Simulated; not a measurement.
SnI2 (fluorite), relaxed with r2SCAN, was run in a PAW code under altered settings. All numbers are computed, without spin polarisation but where a row says otherwise.

```xyz
3
Lattice="0.0000 3.9144 3.9144 3.9144 0.0000 3.9144 3.9144 3.9144 0.0000" Properties=species:S:1:pos:R:3 pbc="T T T"
Sn    0.0000    0.0000    0.0000
I     1.9572    1.9572    1.9572
I     5.8716    5.8716    5.8716
```

The base run's other keys:
```yaml
kpoints:
  mp_grid: { grid: [4, 4, 4] }
hamiltonian:
  xc: hse06
scf:
  occupations: { method: fixed }
  n_extra_bands: 4
```

It takes 13 iterations with 2397 plane waves at 420 eV and 8 k points, and leaves a mean stress of -0.24 GPa. The gap over this mesh is 2.135 eV. It ran on 4 threads of Arm Neoverse V2 (shared host).

Outcomes, with energy and stress as changes against the base:
```csv
setting,outcome,ΔF (meV/atom),Δ mean stress (GPa),gap on the mesh (eV),iterations,wall time
"PBE hybrid, exx coeff 0.1, omega 0.1 1/Å",converged,–,+0.3,1.822,12,13 s
"PBE hybrid, exx coeff 0.05, omega 0.1 1/Å",converged,–,+0.5,1.630,12,14 s
"PBE hybrid, exx coeff 0.3, omega 0.1 1/Å",converged,–,-0.2,2.636,14,15 s
basis.ecutrho_ratio: 8,converged,0.0,0.0,2.135,13,18 s
```
A dash marks a value that wasn't obtained or can't be compared. Stress is positive in compression. The base took 14 s.

- PBE hybrid, exx coeff 0.1, omega 0.1 1/Å. That is 10 % exact exchange, screened with ω = 0.1 1/Å, against HSE06's 25 % screened at 0.208 1/Å. The mean stress moves by +0.3 GPa and the gap on the mesh by -0.313 eV (to 1.822). Totals of different functionals aren't comparable. The program warns that on this mesh the truncation of the exchange isn't bounded, so part of the change can be an error of the mesh.
- PBE hybrid, exx coeff 0.05, omega 0.1 1/Å. That is 5 % exact exchange, screened with ω = 0.1 1/Å, against HSE06's 25 % screened at 0.208 1/Å. The mean stress moves by +0.5 GPa and the gap on the mesh by -0.505 eV (to 1.630). Totals of different functionals aren't comparable.
- PBE hybrid, exx coeff 0.3, omega 0.1 1/Å. That is 30 % exact exchange, screened with ω = 0.1 1/Å, against HSE06's 25 % screened at 0.208 1/Å. The mean stress moves by -0.2 GPa and the gap on the mesh by +0.501 eV (to 2.636). Totals of different functionals aren't comparable. The program warns that on this mesh the truncation of the exchange isn't bounded, so part of the change can be an error of the mesh.

Within 1 meV an atom, 0.1 GPa and 0.005 eV of the base stay: basis.ecutrho_ratio: 8.

Spin-orbit coupling is left out, which matters wherever the heavy atoms make up the band edges.

The program warns that its thresholds are loose for a hybrid's stress.

The meshes of the hybrids are coarse, so their gaps aren't converged to the digits shown.
